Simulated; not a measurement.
All numbers below come from DFT PBE, scalar-relativistic, plane waves, PAW. Each cell gets a short relaxation within its symmetry: 420 eV, a coarse mesh through Γ, smearing of 0.15 eV, at most 16 steps to 0.08 eV/Å and 0.8 GPa. Magnetic atoms start with parallel moments. Energies are free energies per atom, good to about 0.1 eV/atom between metallic cells, end volumes are rough, and groups of ends are read at 0.1 Å.

The elements of Ca₃CrSe₄ can share one set of fixed sites in Pm-3m (No. 221) in more than one way. Two unrelaxed cells with guessed sizes:

First order: Ca on 3d; Cr on 1a; Se on 1b and 3c.

Space group Pm-3m (No. 221). a = 5.843 Å, b = 5.843 Å, c = 5.843 Å, α = 90.00°, β = 90.00°, γ = 90.00°
```
atom  site  symmetry       x       y       z
  Ca    3d    4/mm.m  0.5000  0.0000  0.0000
  Cr    1a      m-3m  0.0000  0.0000  0.0000
  Se    1b      m-3m  0.5000  0.5000  0.5000
  Se    3c    4/mm.m  0.0000  0.5000  0.5000
```

Second order: Ca on 3d; Cr on 1b; Se on 1a and 3c.

Space group Pm-3m (No. 221). a = 5.884 Å, b = 5.884 Å, c = 5.884 Å, α = 90.00°, β = 90.00°, γ = 90.00°
```json
{"atom": "Ca", "site": "3d", "symmetry": "4/mm.m", "x": "0.5000", "y": "0.0000", "z": "0.0000"}
{"atom": "Cr", "site": "1b", "symmetry": "m-3m", "x": "0.5000", "y": "0.5000", "z": "0.5000"}
{"atom": "Se", "site": "1a", "symmetry": "m-3m", "x": "0.0000", "y": "0.0000", "z": "0.0000"}
{"atom": "Se", "site": "3c", "symmetry": "4/mm.m", "x": "0.0000", "y": "0.5000", "z": "0.5000"}
```

Question: Which order of the elements ends lower, and by how much?

Answer: The second ends lower, by about 0.92 eV/atom. Both keep their space group. The first ends at 27.2 Å³/atom with a = 6.018 Å. Around Ca lie 2 Cr at 3.01 Å and 4 Se at 3.01 Å; Cr has 6 Ca at 3.01 Å; around Se on a site of symmetry m-3m lie 6 Se at 3.01 Å; Se on a site of symmetry 4/mmm has 2 Se at 3.01 Å and 4 Ca at 3.01 Å. The second ends at 24.5 Å³/atom with a = 5.811 Å. Around Ca lie 6 Se at 2.91 Å; Cr is surrounded by 6 Se at 2.91 Å; Se on a site of symmetry m-3m is surrounded by 6 Ca at 2.91 Å; around Se on a site of symmetry 4/mmm lie 2 Cr at 2.91 Å and 4 Ca at 2.91 Å.

No Hubbard U is applied to the 3d shell of Cr. Other magnetic orders may lie lower. Both are trial structures, held by their symmetry.

Of two of the runs behind this (PBE cell relaxation; inputs of 8 atoms), the shorter took 25 s of wall time and the longer 40 s, on one thread of Intel Xeon at 2.7 GHz. Launch command: `dft run input.yaml --threads 1 --pin off --max-ram 2560MiB --backend cpu --events-out ev --progress --plain --runs-dir out`. The hosts were shared, so the times are rough. The program was a development build.
